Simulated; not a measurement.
# YPt3: relaxing the atoms in a fixed cell

Wanted: the geometry at rest of YPt3 (a borrowed structure type, volume estimated), relaxing the atoms in a fixed cell, and its electronic structure there.

Method: DFT, PBE, no spin polarisation, plane waves, PAW.

## (1) The cell

The structure is cubic, space group Pm-3m (No. 221). The conventional cell has a = 4.198 Å, b = 4.198 Å, c = 4.198 Å, α = 90.00°, β = 90.00°, γ = 90.00°. Pt (site symmetry 4/mmm) has 8 Pt at 2.97 Å and 4 Y at 2.97 Å as nearest neighbours. Around Y (site symmetry m-3m) lie 12 Pt at 2.97 Å.

Its coordinates follow in the input file.

It starts from an earlier solution of the starting cell (checkpoint.read).

## (2) Relaxing

Contents of input.yaml:

```yaml
crystal:
  lattice:
    - [4.197693, 0.0, 0.0]
    - [0.0, 4.197693, 0.0]
    - [0.0, 0.0, 4.197693]
  atoms:
    - { symbol: Pt, position: [0.0, 0.5, 0.5] }
    - { symbol: Pt, position: [0.5, 0.0, 0.5] }
    - { symbol: Pt, position: [0.5, 0.5, 0.0] }
    - { symbol: "Y", position: [0.0, 0.0, 0.0] }
  symmetry: { tolerance: 0.0003 }
kpoints:
  mp_grid: { grid: [8, 8, 8], shift: [0, 0, 0] }
magnetization:
  spin_polarized: false
scf:
  occupations: { method: fermi_dirac, width: 0.0175 }
  lower_state_search: "off"
hamiltonian:
  pseudopotentials: { kind: paw }
  xc: pbe
basis:
  ecutwfc: 420
  fft_grid_basis: typed
relax:
  max_steps: 60
output:
  forces: true
  stress: true
  eigenvalues: true
  bader: true
  populations: true
  elf: true
  write_potential: true
  volumetric_format: npy
  dos:
    e_range: [-12, 8]
    de: 0.05
    projected: { site_lists: { Pt: [Pt], "Y": ["Y"] } }
  write_density: true
checkpoint:
  read: saved_state
```

Started as:

```bash
$ dft run input.yaml --threads 2 --pin off --max-ram 3584MiB --backend cpu --events-out ev --progress --plain --runs-dir out
```

Standard output:

```text
Warning: output.stress: scf.convergence.dr2_threshold = 1e-7 eV (the SCF's general default) is looser than the 4e-10 eV advised for a printed stress (1e-10 eV for each atom of the cell: 4). What an SCF threshold leaves in a stress goes as its square root, and in the free energy as the threshold itself, and one threshold admits the most on a small cell: of the crystals measured, under no hybrid functional and no lock of the moments, on runs that ended without the residual-converged pass, on stresses that held no estimate of that error, the worst erred by over 100 MPa in a component at 1e-7 eV an atom and by under 5 at 1e-10. Every solve of this run answers to scf.convergence.dr2_threshold, and the tensor of one is reported: a single SCF on the reported geometry and on this run's grids (its basis.xc_grid and basis.ecutrho_ratio typed), with scf.convergence.dr2_threshold at 4e-10 eV or tighter, prints it and tightens no other solve. Else set scf.convergence.dr2_threshold to 4e-10 eV or tighter. The threshold is an SCF's pass mark: one that does not reach it within its budget of iterations ends unconverged, or closes short of it on a stop that the run arms, and scf.convergence.dr2_threshold's page says what that costs each kind of run
Warning: checkpoint.read: basis.xc_grid differs: saved 1, current 2 (points along each axis for each point of the dense box; where the key is left out runs that use forces, runs that use the stress, dielectric runs by a finite field, finite-displacement phonons, runs of phonons.displacement_patterns under a GGA or a meta-GGA, phonons by method: dfpt, dielectric runs by the response, runs on support functions, runs on PAW files under a meta-GGA or a hybrid on one, runs at kind: all_electron or under a hybrid on a GGA, runs under a text's formulas of a gradient, and runs on PAW files that evaluate rPW86 or Becke's exchange or LYP's correlation can take a finer level, which can go by the root key accuracy; a number is taken as typed: the saved number, typed, holds this deck to the state's level, where the deck is accepted there); the SCF iterates at this deck's level from the saved density; a trajectory continued from that state goes on on another energy surface; basis.xc_grid: 1, typed and accepted, keeps it on the saved one
Warning: RAYON_NUM_THREADS=2 ignored (pool sized by the plan → 2); use --threads N
Engine: dft, aarch64-unknown-linux-gnu
Pseudopotentials: kind: paw
Pseudopotential: Pt, paw, valence charge 18, recommended cutoff 420 eV (normal), Pt.paw
Pseudopotential: Y, paw, valence charge 11, recommended cutoff 420 eV (normal), Y.paw
Functional definition: PBE
  parameter kappa = 0.804
  parameter beta = 0.06672455060314922
  exchange = pbe_x(kappa = kappa, mu = beta*pi^2/3)
  correlation = pbe_c(beta = beta)
Crystal: 4 atoms, lattice volume = 73.966 Å³
Basis set: ecut = 420 eV, 1419 PW (Γ), exchange–correlation on 60×60×60 points (8 copies of the dense FFT grid, shifted against one another)
Bands: 39, of which v1, the nominal top of the filled ones, is band 33 counted from 1 (32 counted from 0)
Symmetry: 48 space group operations
Space group: Pm-3m (ITA 221), of the structure as read, at distance tolerance 1.3e-3 Å
k-points: 35 of 512
Non-local potential: Pt, projectors of the file, l = 0: 3, l = 1: 2, l = 2: 2, l = 3: 1
Non-local potential: Y, projectors of the file, l = 0: 3, l = 1: 2, l = 2: 2, l = 3: 1
PAW form: soft (Blöchl's): semilocal exchange-correlation on the pseudo side does not see the compensation charge
PAW one-centre angular grid: Pt, 590 points (default); XC on 64 Gauss nodes
PAW one-centre angular grid: Y, 590 points (default); XC on 64 Gauss nodes
Initial density: read from a saved state, or passed on in memory by an earlier SCF of this step, an earlier step, the calling program or the single point that the run made first
Initial wavefunctions: pseudopotential atomic-orbital guess
Functional: x = pbe(κ = 0.804, μ = 0.2195149727645171), c = pbe(β = 0.06672455060314922)
iter 1 solved again at ethr=7.79e-6 eV; its pass at ethr=3.10e-3 eV (dr2=5.06e-3 eV) is discarded
SCF iter   1: F=—  HF=-41421.553676 eV  |F-HF|=—  |Δ(HF+E_count)|=         —  Δρ=3.70e-3  dr2=5.13e-3  ethr=7.79e-6  ⟨swp⟩=2.2  Hψ=6689  notcnv=0
preconditioner: auto → Kerker (q_TF=auto, 2.670 Å⁻¹)  [metal: Δε(μ)=0.015 eV  Ē_g=9.069 eV  σ=0.018 eV  W_gap=0.21  n_scr=26 (ndim 8)  ℏωp=27.0 eV  f_vac=0.000  D(μ)=4.14/eV (n_scr^D=32)]
SCF iter   2: F=—  HF=-41421.552655 eV  |F-HF|=—  |Δ(HF+E_count)|=   1.02e-3  Δρ=1.80e-3  dr2=1.47e-3  ethr=7.79e-6  ⟨swp⟩=1.0  Hψ=1365  notcnv=0
SCF iter   3: F=—  HF=-41421.552185 eV  |F-HF|=—  |Δ(HF+E_count)|=   4.70e-4  Δρ=2.19e-4  dr2=7.04e-5  ethr=2.26e-6  ⟨swp⟩=2.2  Hψ=2027  notcnv=0
SCF iter   4: F=—  HF=-41421.552150 eV  |F-HF|=—  |Δ(HF+E_count)|=   3.53e-5  Δρ=7.86e-5  dr2=1.04e-5  ethr=1.08e-7  ⟨swp⟩=2.0  Hψ=1865  notcnv=0
SCF iter   5: F=—  HF=-41421.552147 eV  |F-HF|=—  |Δ(HF+E_count)|=   2.55e-6  Δρ=2.31e-5  dr2=4.80e-7  ethr=1.59e-8  ⟨swp⟩=2.0  Hψ=1883  notcnv=0
SCF iter   6: F=-41421.552147 eV  HF=-41421.552147 eV  |F-HF|=1.17e-9  |Δ(HF+E_count)|=   6.61e-9  Δρ=4.72e-6  dr2=1.16e-8  ethr=1.54e-10  ⟨swp⟩=7.4  Hψ=7698  notcnv=0
the search or the solves at the SCF's close seem to have found levels that the self-consistency loop had missed (the run counts 1). By its estimate they hold under 1e-12 electrons; where the run keeps them, the occupations were computed again with them
SCF 1 converged in 6 iterations: F = -41421.552147 eV  dr2 = 1.16e-8
relax step   1: F+E_penalty+E_count = -41421.55214735 eV  Δ(F+E_penalty+E_count) = +0.000e0 eV  max|allowed force component| = 6.988e-29 eV/Å  Δτ_max = 0.0000 Å  (6 SCF iters, accepted)
SCF converged after 6 iterations
Free energy (F): -41421.552147 eV
Harris-Foulkes:  -41421.552147 eV  (|F-HF|=1.17e-9)
Internal energy: -41421.548187 eV  (E = F + TS)
E sigma→0 (E₀):  -41421.550167 eV
Entropy (-TS):   -0.003961 eV (-0.990 meV/atom)
Fermi energy:    17.773903 eV
--- Per-component energies (eV) ---
  E_band       = -670.774745
  E_kinetic    = 2217.556912
  E_local      = -5876.789056  (includes V_loc(G=0)·N_el)
  E_nonlocal   = 649.147893
  E_hartree    = 2183.652881
  E_xc         = -959.100500
  E_vxc        = -1107.954132  (∫ρ·V_xc dr)
  E_paw        = -31187.658078  (= ΣΔE_a)
  E_vpaw       = -920.041321  (= ΣTr[D̂ρ^β])
  E_aug_tail   = 0.000579  (compensation charges beyond the density's cutoff)
  E_ewald      = -8448.358817
  E_smearing   = -0.003961  (= −TS)
  E_closure    = 0.000000  (closes the sum)
  Σ components = -41421.552147   (vs F -41421.552147, Δ=0.00e0)
--- Forces (eV/Å), atoms counted from 1 ---
  atom   1  Pt     0.00000000    -0.00000000    -0.00000000
  atom   2  Pt    -0.00000000    -0.00000000     0.00000000
  atom   3  Pt     0.00000000    -0.00000000     0.00000000
  atom   4  Y     -0.00000000    -0.00000000    -0.00000000
  max |Σ_I F_I| component: 7.60e-29 eV/Å
--- Stress (GPa, compression-positive) ---
       -7.925346       0.000000      -0.000000
        0.000000      -7.925346       0.000000
        0.000000       0.000000      -7.925346
  P = ⅓ Tr σ = -7.9253 GPa (-79.253 kbar)
--- Band table (eV; the first three rows and the last of 35) ---
  k-point 0: bands = ["-79.9814", "-79.9696", "-79.9696", "-34.2763", "-34.2763", "-34.2763", "-34.1791", "-34.1791", "-34.1791", "-34.1281", "-34.1281", "-34.1281", "-23.8105", "-3.8582", "-3.8582", "-3.8582", "10.0650", "12.7108", "12.7108", "12.8999", "13.1496", "13.1496", "13.1496", "15.4859", "15.4859", "15.4859", "16.8738", "16.8738", "17.6472", "18.0584", "18.0584", "18.0584", "20.5224", "20.5224", "20.5224", "21.4160", "21.4160", "23.9167", "23.9167"]
  k-point 1: bands = ["-79.9810", "-79.9700", "-79.9696", "-34.2731", "-34.2731", "-34.2709", "-34.1799", "-34.1799", "-34.1792", "-34.1340", "-34.1304", "-34.1304", "-23.8095", "-3.8767", "-3.8604", "-3.8604", "10.2527", "12.7987", "12.8525", "13.0017", "13.2108", "13.2571", "13.2571", "15.3954", "15.5442", "15.5442", "16.7575", "16.8819", "17.5178", "17.6045", "17.6045", "18.0588", "19.2579", "20.6938", "20.6938", "21.3747", "22.0555", "23.8742", "23.8943"]
  k-point 2: bands = ["-79.9799", "-79.9711", "-79.9696", "-34.2648", "-34.2648", "-34.2555", "-34.1826", "-34.1826", "-34.1797", "-34.1507", "-34.1361", "-34.1361", "-23.8069", "-3.9207", "-3.8655", "-3.8655", "10.7899", "12.9925", "13.2518", "13.2834", "13.3824", "13.5739", "13.5739", "15.1540", "15.6753", "15.6753", "16.4347", "16.7411", "16.7411", "16.8503", "17.1831", "17.5606", "18.0597", "20.5946", "20.5946", "21.2507", "22.2393", "23.7801", "24.0582"]
  k-point 34: bands = ["-79.9735", "-79.9735", "-79.9735", "-34.3283", "-34.2538", "-34.2538", "-34.2538", "-34.1438", "-34.1438", "-34.1272", "-34.1272", "-34.1272", "-23.8016", "-3.9161", "-3.9161", "-3.9161", "12.3621", "12.3621", "12.3621", "13.2109", "14.8221", "14.8221", "14.8221", "15.5010", "15.5010", "15.5010", "15.9224", "15.9224", "17.7113", "17.7113", "17.7113", "17.8358", "18.9955", "18.9955", "18.9955", "20.1495", "20.1495", "20.1495", "23.4220"]
--- Relaxed structure (1 steps of the walk, 1 accepted, 0 SCFs on fresh bases) ---
  F+E_penalty+E_count = -41421.55214735 eV   max|allowed force component| = 6.988e-29 eV/Å
  atoms:
    - { symbol: Pt, position: [0.0, 0.5, 0.5] }
    - { symbol: Pt, position: [0.5, 0.0, 0.5] }
    - { symbol: Pt, position: [0.5, 0.5, 0.0] }
    - { symbol: Y, position: [0.0, 0.0, 0.0] }
--- Löwdin populations: 4 sites ---
  site symbol       q [e]
     0     Pt     17.8790
     1     Pt     17.8790
     2     Pt     17.8790
     3      Y     10.9786
  spilling = 0.005912 (of n_electrons = 65.000000)
--- Bader charges: 4 sites ---
  site symbol  charge [e]  shift [e]
     0     Pt     -0.5853     0.0000
     1     Pt     -0.5853     0.0000
     2     Pt     -0.5853     0.0000
     3      Y      1.7560     0.0000
  estimated error of the sums over rays = 1.8e-4 e
```

Run time: 9.8 s. Hardware: 2 threads of Arm Neoverse V1, shared host; peak memory 0.4 GiB.

Symmetry fixes every atom, so the forces vanish and nothing can move.

## (3) Density of states

States per cell by energy window, from dos.tsv and pdos.tsv (tetrahedra; eV from the Fermi level):

```
from    to  total  Pt s  Pt d   Y d
-8.0  -7.0   0.10  0.07  0.00  0.00
-7.0  -6.0   0.43  0.30  0.03  0.01
-6.0  -5.0   1.42  0.74  0.43  0.13
-5.0  -4.0   5.27  0.72  3.77  0.56
-4.0  -3.0   6.37  0.14  5.73  0.33
-3.0  -2.0   8.09  0.31  7.18  0.41
-2.0  -1.0   7.40  0.20  6.69  0.35
-1.0   0.0   3.96  0.15  3.12  0.34
 0.0   1.0   0.88  0.07  0.51  0.12
 1.0   2.0   1.69  0.52  0.62  0.31
 2.0   3.0   3.71  0.40  0.90  1.95
 3.0   4.0   1.95  0.05  0.33  1.42
```

## (4) Atomic charges

By element, from the tables in the log (a charge is positive for electrons lost): Löwdin charges also hold the electrons that the projection spills.

```
element  atoms  Bader charge (e)  Bader volume (Å³)  Löwdin charge (e)
     Pt      3             -0.59               20.3              +0.12
      Y      1             +1.76               13.0              +0.02
```

Löwdin charges rest on a small set of atomic orbitals that misses 0.6 % of the electrons, so they need not add up to the cell's charge and can differ from Bader's even in sign.

## (5) Real-space fields

Maps in the plane spanned by b and c at height 0.000 along a (axes of the input's cell), one cell: b runs left to right (13 points from zero), c bottom to top (13 points), 90° apart. These are the smooth PAW fields, not the true ones near the nuclei.

Valence density. Values in e/Å³, 13 rows by 13 columns:
```
 3.72  3.47  1.82  0.48  0.16  0.12  0.13  0.13  0.12  0.16  0.48  1.82  3.47
 2.33  1.82  0.82  0.28  0.17  0.18  0.20  0.20  0.18  0.17  0.28  0.82  1.82
 0.61  0.48  0.28  0.21  0.26  0.37  0.48  0.48  0.37  0.26  0.21  0.28  0.48
 0.16  0.16  0.17  0.26  0.51  1.12  1.99  1.99  1.12  0.51  0.26  0.17  0.16
 0.11  0.12  0.18  0.37  1.12  3.88  6.87  6.87  3.88  1.12  0.37  0.18  0.12
 0.11  0.13  0.20  0.48  1.99  6.87 10.90 10.90  6.87  1.99  0.48  0.20  0.13
 0.11  0.13  0.20  0.48  1.99  6.87 10.90 10.90  6.87  1.99  0.48  0.20  0.13
 0.11  0.12  0.18  0.37  1.12  3.88  6.87  6.87  3.88  1.12  0.37  0.18  0.12
 0.16  0.16  0.17  0.26  0.51  1.12  1.99  1.99  1.12  0.51  0.26  0.17  0.16
 0.61  0.48  0.28  0.21  0.26  0.37  0.48  0.48  0.37  0.26  0.21  0.28  0.48
 2.33  1.82  0.82  0.28  0.17  0.18  0.20  0.20  0.18  0.17  0.28  0.82  1.82
 3.72  3.47  1.82  0.48  0.16  0.12  0.13  0.13  0.12  0.16  0.48  1.82  3.47
 3.12  3.72  2.33  0.61  0.16  0.11  0.11  0.11  0.11  0.16  0.61  2.33  3.72
```

ELF. Ten even steps from '0' (0.07) to '9' (0.86):
```
7994001100499
9970022220079
5400233332004
0002345543200
0023467764320
1123577775321
1123577775321
0023467764320
0002345543200
5400233332004
9970022220079
7994001100499
3795001100597
```

Atoms within 0.2 Å of the plane, in fractions of b and c: Pt at (0.50, 0.50), Y at (0.00, 0.00).

Along short contacts, where the density is least:

```
contact  length (Å)  minimum at (fraction)  density (e/Å³)   ELF
Pt1–Pt2       2.968                   0.50           0.283  0.29
 Pt1–Y4       2.968                   0.55           0.210  0.11
```

## (6) Results

```
                                                 quantity                value
                                                    moves                    0
                                            energy gained         0.0 meV/atom
                                             largest move               0.00 Å
                     space group (0.01 Å), before / after        Pm-3m / Pm-3m
                          pressure left in the fixed cell             -7.9 GPa
                                                character                metal
density of states, mean within 0.25 eV of the Fermi level  3.3 per eV per cell
                                            Bader charges  Pt -0.59, Y +1.76 e
```

In the fixed cell the atoms end where they began within the cell. The fixed cell still holds a mean pressure of -7.9 GPa, so it would shrink if let free. With 48 symmetry operations imposed, the end may be a saddle point towards distortions that break them. It is a metal; within 0.25 eV of the Fermi level the density of states averages 3.3 per eV per cell, mostly Pt d (72 %). By Bader's partition Y gives up most (+1.76 e) and Pt takes most (-0.59 e).

Keep in mind: the SCF threshold is loose for a stress.
